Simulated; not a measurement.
An input:

```yaml
crystal:
  lattice:
    - [2.6763033576, 0.0, 0.0]
    - [-1.3381516788, 2.317746696, 0.0]
    - [0.0, 0.0, 8.7408067661]
  atoms:
    - { symbol: Ru, position: [0.0, 0.0, 0.0] }
    - { symbol: Ru, position: [0.0, 0.0, 0.5] }
    - { symbol: Ru, position: [0.3333333333, 0.6666666667, 0.25] }
    - { symbol: Ru, position: [0.6666666667, 0.3333333333, 0.75] }
hamiltonian:
  xc: lda
  pseudopotentials:
    kind: paw
    paw:
      Ru: "pseudopotentials/Ru.paw"
basis:
  ecutwfc: 420
  fft_grid_basis: typed
kpoints:
  mp_grid: { grid: [13, 13, 4], shift: [0, 0, 0] }
magnetization:
  spin_polarized: false
scf:
  occupations: { method: fermi_dirac, width: 0.1 }
relax:
  max_steps: 60
  f_tol: 0.01
  cell: {}
output:
  write_density: true
  write_potential: true
  elf: true
  volumetric_format: npy
```

Terminal output

```
Warning: the record states the generating functional pbe (its physics header spells it `PBE`), which answers neither for hamiltonian.xc's functional nor for the lda family's — results may be inconsistent (PPs are generated against a specific XC)
Engine: dft, aarch64-unknown-linux-gnu
Pseudopotentials: kind: paw
Pseudopotential: Ru, paw, valence charge 16, recommended cutoff 420 eV (normal) 
Functional definition: SPW92
  exchange = slater_x
  correlation = pw_c
Crystal: 4 atoms, lattice volume = 54.219 Å³
Basis set: ecut = 420 eV, 1091 PW (Γ)
Bands: 39, of which v1, the nominal top of the filled ones, is band 32 counted from 1 (31 counted from 0)
Symmetry: 24 space group operations
Space group: P63/mmc (ITA 194), of the structure as read, at distance tolerance 3.8e-5 Å
k-points: 63 of 676
Non-local potential: Ru, projectors of the file, l = 0: 3, l = 1: 2, l = 2: 2, l = 3: 1
PAW form: soft (Blöchl's): semilocal exchange-correlation on the pseudo side does not see the compensation charge
PAW frozen core: Ru, regenerated for the run's functional, and the local potential with it (the file was generated under x = pbe(κ = 0.804, μ = 0.2195149727645171), c = pbe(β = 0.06672455060314922))
PAW one-centre angular grid: Ru, 590 points (default); XC on 64 Gauss nodes
Initial density: superposition of atomic densities (neutral atoms: chi_scale 0, normalization atom), corrected by the library's trained network
Initial wavefunctions: pseudopotential atomic-orbital guess
Functional: x = slater, c = lda
SCF iter   1: F=—  HF=-23032.818068 eV  |F-HF|=—  |Δ(HF+E_count)|=         —  Δρ=1.03e-2  dr2=2.38e-2  ethr=1.77e-3  ⟨swp⟩=5.5  Hψ=8637  notcnv=0
SCF iter   2: F=—  HF=-23032.815967 eV  |F-HF|=—  |Δ(HF+E_count)|=   2.10e-3  Δρ=5.26e-3  dr2=5.61e-3  ethr=3.72e-5  ⟨swp⟩=2.3  Hψ=4227  notcnv=0
SCF iter   3: F=—  HF=-23032.815209 eV  |F-HF|=—  |Δ(HF+E_count)|=   7.58e-4  Δρ=5.79e-4  dr2=9.18e-5  ethr=8.77e-6  ⟨swp⟩=2.2  Hψ=3551  notcnv=0
SCF iter   4: F=—  HF=-23032.815198 eV  |F-HF|=—  |Δ(HF+E_count)|=   1.14e-5  Δρ=9.32e-5  dr2=4.88e-6  ethr=1.43e-7  ⟨swp⟩=2.1  Hψ=3859  notcnv=0
SCF iter   5: F=—  HF=-23032.815197 eV  |F-HF|=—  |Δ(HF+E_count)|=   1.25e-6  Δρ=2.39e-5  dr2=1.96e-7  ethr=7.63e-9  ⟨swp⟩=2.0  Hψ=3381  notcnv=0
SCF iter   6: F=-23032.815197 eV  HF=-23032.815197 eV  |F-HF|=1.27e-9  |Δ(HF+E_count)|=   2.52e-8  Δρ=3.73e-6  dr2=3.58e-9  ethr=1.56e-10  ⟨swp⟩=7.4  Hψ=15227  notcnv=0
SCF 1 converged in 6 iterations: F = -23032.815197 eV  dr2 = 3.58e-9
relax step   1: F+E_penalty+E_count = -23032.81519654 eV  Δ(F+E_penalty+E_count) = +0.000e0 eV  max|allowed force component| = 3.180e-17 eV/Å  Δτ_max = 0.0000 Å  P = -10.299 GPa  Ω = 54.219 Å³  (6 SCF iters, dr2 threshold 1.00e-7 eV, accepted)
Crystal: 4 atoms, lattice volume = 50.660 Å³
...
SCF converged after 8 iterations
Free energy (F): -23032.885303 eV
Harris-Foulkes:  -23032.885303 eV  (|F-HF|=3.64e-12)
Internal energy: -23032.734734 eV  (E = F + TS)
E sigma→0 (E₀):  -23032.810019 eV
Entropy (-TS):   -0.150569 eV (-37.642 meV/atom)
Fermi energy:    24.151082 eV
--- Per-component energies (eV) ---
  E_band       = -173.207910
  E_kinetic    = 2063.068899
  E_local      = -4915.262224  (includes V_loc(G=0)·N_el)
  E_nonlocal   = 1394.212785
  E_hartree    = 1571.294528
  E_xc         = -760.374472
  E_vxc        = -958.532576  (∫ρ·V_xc dr)
  E_paw        = -13365.585730  (= ΣΔE_a)
  E_vpaw       = -899.282846  (= ΣTr[D̂ρ^β])
  E_aug_tail   = -0.001003  (compensation charges beyond the density's cutoff)
  E_ewald      = -9022.374257
  E_core_change = 2.286740  (= ΣΔE_core)
  E_smearing   = -0.150569  (= −TS)
  E_closure    = 0.000000  (closes the sum)
  Σ components = -23032.885303   (vs F -23032.885303, Δ=0.00e0)
--- Forces (eV/Å), atoms counted from 1 ---
  atom   1  Ru     0.00000000    -0.00000000     0.00000000
  atom   2  Ru     0.00000000     0.00000000     0.00000000
  atom   3  Ru     0.00000000    -0.00000000     0.00000000
  atom   4  Ru     0.00000000     0.00000000     0.00000000
  max |Σ_I F_I| component: 1.39e-17 eV/Å
--- Stress (GPa, compression-positive) ---
       -0.003191       0.000000       0.000000
        0.000000      -0.003191       0.000000
        0.000000       0.000000      -0.004255
  P = ⅓ Tr σ = -0.0035 GPa (-0.035 kbar)
--- Band table (eV; the first three rows and the last of 63) ---
  k-point 0: bands = ["-48.8784", "-48.7846", "-48.7459", "-48.6500", "-19.4654", "-18.8859", "-18.8269", "-18.4210", "-18.4210", "-18.3455", "-18.3455", "-18.3198", "-18.3198", "-18.2432", "-18.2432", "-18.2160", "15.9199", "17.6955", "17.8292", "17.8435", "21.1846", "21.1846", "21.2150", "21.2150", "21.2232", "21.2381", "21.4981", "21.7838", "21.7838", "21.8893", "21.8893", "23.2862", "23.2862", "24.0465", "24.0465", "24.7671", "24.7671", "25.3086", "25.7907"]
  k-point 1: bands = ["-48.8701", "-48.8123", "-48.7179", "-48.6586", "-19.4201", "-19.0944", "-18.6138", "-18.4144", "-18.4144", "-18.3686", "-18.3686", "-18.2965", "-18.2965", "-18.2659", "-18.2499", "-18.2499", "16.0970", "17.2748", "17.7497", "17.9916", "21.0079", "21.2427", "21.2427", "21.2824", "21.2824", "21.4043", "21.6786", "21.6786", "21.7754", "21.7754", "22.1280", "23.4332", "23.4332", "23.9680", "23.9680", "24.7412", "24.9247", "24.9247", "25.6497"]
  k-point 2: bands = ["-48.8466", "-48.8466", "-48.6828", "-48.6828", "-19.2904", "-19.2904", "-18.4067", "-18.4067", "-18.3959", "-18.3959", "-18.3959", "-18.3959", "-18.2689", "-18.2689", "-18.2689", "-18.2689", "16.5932", "16.5932", "17.8842", "17.8842", "21.1802", "21.1802", "21.3669", "21.3669", "21.3669", "21.3669", "21.5800", "21.5800", "21.5800", "21.5800", "23.4647", "23.4647", "23.7287", "23.7287", "23.7287", "23.7287", "25.2974", "25.2974", "25.2974"]
  k-point 62: bands = ["-48.6397", "-48.6397", "-48.5979", "-48.5979", "-19.1775", "-19.1775", "-19.1234", "-19.1234", "-18.9423", "-18.9423", "-18.8495", "-18.8495", "-18.5749", "-18.5749", "-18.4925", "-18.4925", "18.6492", "18.6492", "19.4090", "19.4090", "19.8603", "19.8603", "20.0163", "20.0163", "21.2641", "21.2641", "21.3393", "21.3393", "22.8966", "22.8966", "23.8585", "23.8585", "25.3073", "25.3073", "25.8481", "25.8481", "31.1167", "31.1167", "32.6407"]
--- Relaxed structure (5 steps of the walk, 4 accepted, 1 SCFs on fresh bases) ---
  F+E_penalty+E_count = -23032.88530308 eV   max|allowed force component| = 6.187e-17 eV/Å   (the final SCF, on the basis selected at the relaxed cell)
  cell:  # Å, volume = 52.5775 Å³
    - [2.6640328385137377, 0.0, 0.0]
    - [-1.3320164192568689, 2.307120114668864, 0.0]
    - [0.0, 0.0, 8.554409683860273]
  atoms:
    - { symbol: Ru, position: [4.380890982554021e-34, 1.103604510298952e-34, -4.36085186444081e-36] }
    - { symbol: Ru, position: [4.374109279613735e-34, 1.086293067000145e-34, 0.49999999999999994] }
    - { symbol: Ru, position: [0.33333333333333326, 0.6666666666666666, 0.24999999999999997] }
    - { symbol: Ru, position: [0.6666666666666667, 0.33333333333333326, 0.7499999999999999] }
```

The run behind this (4 atoms in its input) needed 15 s (wall time) on 2 threads (processor not recorded). The program was a development build.
